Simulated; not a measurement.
Method: PBE, scalar-relativistic; no spin polarisation; PAW, 420 eV, 12×12×12 k-mesh, Gaussian smearing of 0.05 eV; PAW files: the program's generated set soft_2.

The calculation on XH2, where X is one element, gave:

```
Space group                                           : Fm-3m (No. 225)
Conventional cell                                     : a = 4.809 Å, b = 4.809 Å, c = 4.809 Å, α = 90.00°, β = 90.00°, γ = 90.00°
Volume                                                : 9.27 Å³/atom
Band gap                                              : zero (metallic)
Density of states at the Fermi level                  : 0.69 states/(eV·atom)
Bader charges                                         : X 1.52; H -0.76 e
Formation energy from the elements (0 K, uncorrected) : -0.57 eV/atom
Bulk modulus (Birch–Murnaghan)                        : 134 GPa
Pressure derivative B0′                               : 4.0
```

Sites: X on 4a, H on 8c.

Q: Which element is X?
A. Mo
B. Nb
C. Zr
D. Y

A: C. X is Zr, so the compound is ZrH2.

This is a trial structure; measured cells of the compound in the Crystallography Open Database are in space group I4/mmm.

Timing: 8 of the runs behind this (PBE single point; inputs of 3 atoms) took 0.77 to 11 s of wall time each (median 0.8 s), on 2 threads of Arm Neoverse V1. Launch command: `dft run input.yaml --threads 2 --pin off --max-ram 2662MiB --backend cpu --events-out ev --progress --plain --runs-dir out`. The hosts were shared, and the program was a development build.
